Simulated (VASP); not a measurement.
**VASP inputs for BaF2 (strained fluorite)**

INCAR

```
NSW = 0
ENCUT = 520
LASPH = .TRUE.
ISMEAR = -1
NBANDS = 19
SIGMA = 0.02
LCHARG = .FALSE.
EDIFF = 1E-7
GGA = PE
LWAVE = .FALSE.
IBRION = -1
NELM = 120
LREAL = .FALSE.
PREC = Accurate
ISIF = 2
```

KPOINTS

```
KPOINTS created by Atomic Simulation Environment
0
Gamma
8 8 8
0 0 0
```

KPOINTS_OPT

```
special points
7
Reciprocal
0.0000000000 0.0000000000 0.0000000000 1
0.5000000000 0.0000000000 0.5000000000 1
0.6250000000 0.2500000000 0.6250000000 1
0.3750000000 0.3750000000 0.7500000000 1
0.5000000000 0.5000000000 0.5000000000 1
0.5000000000 0.2500000000 0.7500000000 1
0.0000000000 0.2291670000 -0.2291670000 1
```

POSCAR

```
Ba F
 1.0000000000000000
     0.0412955170000000    3.1384592887000000    3.1384592887000000
     3.1384592887000000    0.0412955170000000    3.1384592887000000
     3.1384592887000000    3.1384592887000000    0.0412955170000000
 Ba  F
   1   2
Cartesian
 -0.0000000000000000 -0.0000000000000000  0.0000000000000000
  1.5718277666837570  1.5718277666837570  1.5718277666837570
  4.7463863277162428  4.7463863277162428  4.7463863277162419
```

VASP ran with the recommended PBE PAW datasets (24 valence electrons in the cell).

Problem. Estimate the main results of this run.

Solution. gap between bands v and c 6.68 eV; least direct gap 6.75 eV; pressure 1.3 GPa.

Band v is the last that the valence electrons fill when counted band by band, and c is the next. Levels in eV from the top of v:

```json
{"point": "Γ", "v−1": "-0.08", "v": "-0.07", "c": "6.68", "c+1": "9.11"}
{"point": "X", "v−1": "-0.33", "v": "-0.12", "c": "7.21", "c+1": "8.90"}
{"point": "K", "v−1": "-0.18", "v": "-0.16", "c": "7.48", "c+1": "9.24"}
{"point": "L", "v−1": "-0.19", "v": "-0.19", "c": "8.93", "c+1": "9.10"}
{"point": "W", "v−1": "-0.29", "v": "-0.17", "c": "7.51", "c+1": "9.68"}
```

Cost: the PBE single point behind this (3 atoms in its input) took 74 s (wall time) on one MPI rank of Intel Xeon Platinum 8488C. Launch command: `mpirun -np 1 vasp_std`. The host was shared with other jobs, which can slow a run.
